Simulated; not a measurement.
# Zone-centre phonons of Ag$_{2}$S at 13.5 GPa: input and output

All numbers below come from DFT PBEsol, scalar-relativistic, plane waves, PAW.

Launched with:
```bash
dft run input.yaml --threads 1 --pin off --max-ram 1228MiB --backend cpu --events-out ev --progress --plain --runs-dir out
```

Input (bare energies are in eV):
```yaml
crystal:
  lattice:
    - [0.0, 2.9256, 2.9256]
    - [2.9256, 0.0, 2.9256]
    - [2.9256, 2.9256, 0.0]
  atoms:
    - { symbol: S, position: [0.0, 0.0, 0.0] }
    - { symbol: Ag, position: [0.25, 0.25, 0.25] }
    - { symbol: Ag, position: [0.75, 0.75, 0.75] }
basis:
  ecutwfc: 420
kpoints:
  mp_grid: { grid: [12, 12, 12] }
hamiltonian:
  xc: pbesol
scf:
  occupations: { method: fermi_dirac, width: 0.15 }
output:
  eigenvalues: true
phonons:
  method: dfpt
  eigenvectors: true
```

Results section of the output:
```
--- Phonons (Γ-DFPT): 2 representative perturbations + reference, on 163 of 1728 k-points (Σ response iterations 6) ---
  k mesh reduced under 8 symmetry operations, with k and −k counted as one. Each operation leaves every solved displacement unchanged or reverses it
  ASR residual: 4.260e-5 → 0.000e0 eV/Å²; symmetrization residual: 3.608e-6 eV/Å²
  ASR residual per site (eV/Å²): 4.26e-5 3.10e-5 3.10e-5
  Γ frequencies (cm⁻¹): 0.00 0.00 0.00 121.98 121.98 121.98 153.38 153.38 153.38
  non-analytic LO–TO correction: not included (Born effective charges unavailable; polar crystals: no LO–TO splitting at Γ)
```

The run took 110 s on 1 thread of Arm Neoverse N1 (shared host), peak memory 0.79 GiB.

The cell is the ideal cubic antifluorite prototype; this isn't the usual structure of the compound. Without a gap, frequencies and elastic constants depend on the k mesh and the smearing, soft modes and shear constants most. A semilocal functional can close a gap that the real compound has.

The bands only touch here, so at this level the crystal is a zero-gap semiconductor or semimetal, not an ordinary metal; spin–orbit coupling, left out, can open or move such a gap.